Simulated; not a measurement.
Two free-standing sheets computed with an electronic-structure code: MgBr2 (1T monolayer, relaxed with r2SCAN, a = 3.851 Å); YN (honeycomb monolayer, relaxed with r2SCAN, a = 3.795 Å). Levels count from the vacuum; they are Kohn-Sham or hybrid levels of free sheets, without interface dipoles, strain from stacking or quasiparticle shifts. All cells are non-magnetic, without nuclear motion, and some may be hypothetical.

```csv
level,MgBr2 valence top (eV),MgBr2 conduction bottom (eV),YN valence top (eV),YN conduction bottom (eV)
PBE,-7.39,-2.53,-3.21,-2.41
r2SCAN,-7.78,-2.02,-3.33,-2.19
HSE06,-8.22,-2.15,-3.92,-2.10
HSE06+SOC,-8.02,-2.14,-3.85,-2.10
PBE0,-8.59,-1.81,-4.32,-1.77
```

Problem. Work out the band offsets of the pair with HSE06+SOC.

Solution. Valence offset: -3.85 − (-8.02) = 4.17 eV, with YN on top. Conduction offset: |-2.14 − (-2.10)| = 0.04 eV, with MgBr2 lower.

Problem. Which type of alignment is that, and where do carriers collect?

Solution. Type II: holes collect in YN and electrons in MgBr2, across an interlayer gap of -2.14 − (-3.85) = 1.71 eV. One offset is under 0.1 eV, so the type isn't safe. The levels disagree: PBE type II, r2SCAN type I, HSE06 type II, HSE06+SOC type II, PBE0 type II.

Problem. What is the lattice mismatch?

Solution. (3.795 − 3.851)/3.851 = -1.5 %, small enough for a commensurate stack with little strain.

Problem. Do the edges of MgBr2 straddle the water redox levels at pH 0, −4.44 and −5.67 eV?

Solution. The conduction bottom, -2.14 eV, lies 2.30 eV above H⁺/H₂, and the valence top, -8.02 eV, 2.35 eV below O₂/H₂O: yes, before overpotentials and solvation.

Only the levels marked +SOC include spin-orbit coupling.

Where an edge lies off the special points, it is a point of the mesh or the k point where a search put PBE's edge or least direct gap, reused for the other functionals, whose own edges may lie a little apart; PBE's own value is read along its path and can be a few hundredths of an eV high.

The meshes of the hybrids are coarse, so their gaps aren't converged to the digits shown.

Cost: 14 timed runs behind this (inputs of 2 to 3 atoms) took 5.5 to 75 s of wall time each (median 33 s), on 2 threads of AMD EPYC 7R13 (Zen 3), plus one NVIDIA H100 GPU for 10 of the runs. For example: PBE band structure (2 runs), 5.5 to 5.6 s each on 2 threads; r2SCAN relaxation (2 runs), 14 to 38 s each on one NVIDIA H100 GPU, with 2 threads; PBE relaxation (2 runs), 34 to 39 s each on one NVIDIA H100 GPU, with 2 threads; HSE06 single point (2 runs), 32 to 66 s each on one NVIDIA H100 GPU, with 2 threads. This isn't a like-for-like benchmark. The hosts were shared, so the times are rough. The program was a development build.
